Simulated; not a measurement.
All numbers below come from DFT PBE, scalar-relativistic, plane waves, PAW. All cells share a 420 eV cutoff and Γ-centred k meshes spaced about 0.3 Å⁻¹ or finer (0.25 for metals, 2π included). No spin polarisation.

All energies are static (0 K, no zero-point motion).

Compare these two cells of Zn5O3, each relaxed at this level.

A.

```xyz
8
Lattice="-1.5411 1.5411 9.9615 1.5411 -1.5411 9.9615 1.5411 1.5411 -9.9615" Properties=species:S:1:pos:R:3 pbc="T T T"
Zn    0.0000    0.0000    4.3452
Zn    0.0000    0.0000   15.5779
Zn    0.0000    0.0000    0.0000
Zn    0.0000    0.0000    7.7907
Zn    0.0000    0.0000   12.1323
O     0.0000    0.0000    2.1687
O     0.0000    0.0000   17.7543
O     0.0000    0.0000    9.9615
```

B.

```xyz
8
Lattice="3.3323 0.0000 0.0000 -1.6661 2.8858 0.0000 0.0000 0.0000 13.1674" Properties=species:S:1:pos:R:3 pbc="T T T"
Zn    0.0000    1.9239    2.4302
Zn    0.0000    0.0000    0.0000
Zn    0.0000    1.9239   10.7372
Zn    1.6661    0.9619    7.9039
Zn    1.6661    0.9619    5.2635
O     0.0000    0.0000    2.4127
O     0.0000    1.9239    0.0000
O     0.0000    0.0000   10.7547
```

Problem. Which form is favoured at zero pressure, and by what margin per atom?

Solution. A is lower, by 22 meV/atom. A has space group I4/mmm (No. 139), 11.8 Å³/atom and no gap on its mesh; B has space group P-6m2 (No. 187), 15.8 Å³/atom and no gap. Counting O atoms around Zn (those within 1.25 times the shortest such distance or 1.15 times the sum of covalent radii; the shortest distance is added where it exceeds 1.18 times the sum of covalent radii; a slash parts the counts of unlike sites), A has Zn 1/5/6 and B has Zn 3/3 from 3.4 Å. Both come from trial cells of a structure search, whose lowest cell (P3m1, 13.6 Å³/atom) lies 148 meV/atom below the lower of the two.

For metals, differences of a few meV/atom aren't resolved. No dispersion correction is applied, so the spacing and binding between layers, chains or molecules are poorly described (P-6m2), and this can change margins and order among such cells. Trial moments fell under 0.15 μB along the way in I4/mmm and P-6m2; another start might hold them. Cells relaxed within their symmetry can be saddle points. Some structure types and database cells were kept out of the candidates from the start, so a known form may be missing.

Both cells separate the excess zinc from the oxide: A has rocksalt-like ZnO slabs divided by zinc layers, B flat, graphitic ZnO sheets with a zinc bilayer between them. Oxygen can take up only part of the zinc valence charge, so the remainder probably occupies Zn 4s-4p states in the zinc layers, which would explain the absence of a gap in both. In B the contacts from 3.4 Å are too long to be Zn–O bonds, leaving that zinc essentially metallic.

The 22 meV/atom preference for A may reflect its denser packing and the bonding of its outer zinc to the oxide, but missing dispersion could contribute as well. As A is also the more compact, at 11.8 against 15.8 Å³/atom, compression should reinforce its lead.

Neither cell is a credible ground state, with a structure 148 meV/atom below A. Neither has the tetrahedral coordination that zinc favours in its oxide, a likely part of that penalty. Stability against separation into ZnO and zinc metal remains untested.

Wall time of the runs with 8 atoms in the input, where recorded: PBE single point (4 runs), 36 to 79 s each; PBE cell relaxation (3 runs), 3.1 to 8.1 min each. They ran on one thread of Arm Neoverse V2. Launch command: `dft run input.yaml --threads 1 --pin off --max-ram 2560MiB --backend cpu --events-out ev --progress --plain --runs-dir out`. The times give a sense of scale, and aren't a controlled comparison. The hosts were shared, so the times are rough. The program was a development build.
